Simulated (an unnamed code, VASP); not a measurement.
# Si2HC2: VASP beside the unnamed code

```
C Si H
1.0
     6.18243    0.00000    0.00000
    -3.09121    5.35414    0.00000
     0.00000    0.00000   18.00000
C Si H
4 4 2
Direct
  0.16667 0.33333 0.22222
  0.16667 0.83333 0.22222
  0.66667 0.33333 0.22222
  0.66667 0.83333 0.22222
  0.33333 0.16667 0.22222
  0.33333 0.66667 0.22222
  0.83333 0.16667 0.22222
  0.83333 0.66667 0.22222
  0.31925 0.50000 0.24722
  0.68075 0.50000 0.24722
```

Alike in both runs: task single point; functional PBE; dispersion D3(BJ); k mesh 6 × 6 × 1; occupations gaussian, width 0.05 eV; no spin polarisation.

```csv
,VASP,unnamed code
version,VASP 6.6.1,unnamed code
potentials or method,"VASP PAW PBE potentials, release 64 (C, Si, H)","scalar-relativistic, plane waves, PAW"
plane-wave cutoff (eV),520,420
valence electrons in the cell,34,34
```

|  | VASP | unnamed code | unnamed code less VASP |
| --- | --- | --- | --- |
| gap on the k mesh at the Fermi level (eV) | none | none | - |
| rms of the force components (eV/Å) | 7.082 | 7.213 | +0.1313 |
| work function, face that differs most (eV) | 3.17 | 3.17 | -0.006 |

Atom by atom the forces differ by 0.138 eV/Å (rms over components). A gap of «none» marks a metal or a gap that the smearing closes.

Time and hardware:

- unnamed code: 10 s of wall time on 1 thread of an Intel Xeon 6975P-C (Granite Rapids), started by `dft run input.yaml --threads 1 --pin off --max-ram 3072MiB --backend cpu --events-out ev --progress --plain --runs-dir out`.

Each run was timed once on a host shared with other jobs, which can slow it. A run may also have computed things that aren't shown. The unnamed code was a development build. These times show the scale of the cost.
